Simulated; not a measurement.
# Pt (sc type): a single-point run

Wanted: a converged single-point run for Pt (sc type), and a check of what comes out.

Computed with an electronic-structure code (DFT, PBE, PAW with the program's default frozen-core files, scalar-relativistic, unless a step's input says otherwise).

## Step 1: The structure to begin with

It takes space group Pm-3m (No. 221, cubic). Conventional cell: a = 2.515 Å, b = 2.515 Å, c = 2.515 Å, α = 90.00°, β = 90.00°, γ = 90.00°. Around Pt (site symmetry m-3m) lie 6 Pt at 2.51 Å.

Structure file:

```
Pt
1.0
     2.51487    0.00000    0.00000
     0.00000    2.51487    0.00000
     0.00000    0.00000    2.51487
Pt
1
Direct
  0.00000 0.00000 0.00000
```

## Step 2: The run

Input file input.yaml:

```yaml
crystal:
  lattice:
    - [2.5148745657, 0.0, 0.0]
    - [0.0, 2.5148745657, 0.0]
    - [0.0, 0.0, 2.5148745657]
  atoms:
    - { symbol: Pt, position: [0.0, 0.0, 0.0] }
kpoints:
  mp_grid: { grid: [16, 16, 16] }
  band_path:
    path:
      - [0.0, 0.0, 0.0]
      - [0.0, 0.5, 0.0]
      - [0.5, 0.5, 0.0]
      - [0.0, 0.0, 0.0]
      - [0.5, 0.5, 0.5]
      - [0.0, 0.5, 0.0]
      - [0.5, 0.5, 0.5]
      - [0.5, 0.5, 0.0]
    npoints: 8
scf:
  occupations: { method: fermi_dirac, width: 0.05 }
  mixing: { algorithm: anderson, beta: 0.005, ndim: 1 }
  max_iter: 80
hamiltonian:
  xc: pbe
  pseudopotentials: { kind: paw }
output:
  forces: true
  stress: true
  eigenvalues: true
  populations: true
```

Command:

```sh
> dft run input.yaml --threads 1 --pin off --max-ram 2048MiB --backend cpu --events-out ev --progress --plain --runs-dir out
```

**Question.** How will this run end, and is anything wrong with its input?

This run ends as converged. It gives a pressure of 33 GPa, which is large; a structure far from rest gives such values too, whatever the setting.

In the input, scf.mixing.algorithm is anderson; scf.mixing.beta is 0.005; scf.mixing.ndim is 1. The risk: mixing too weak. The residual crept for many cycles and then fell at once, which so weak a step can't do by itself: the program changed its mixing. Several mixing settings were changed at once, so this run can't tell how much each is to blame.

The test: delete scf.mixing.algorithm, scf.mixing.beta and scf.mixing.ndim (the default then holds).

Run times: of two timed runs behind this, the shorter took 2.7 s of wall time and the longer 11 s, on one thread of Arm Neoverse V1. The hosts were shared, and the program was a development build.
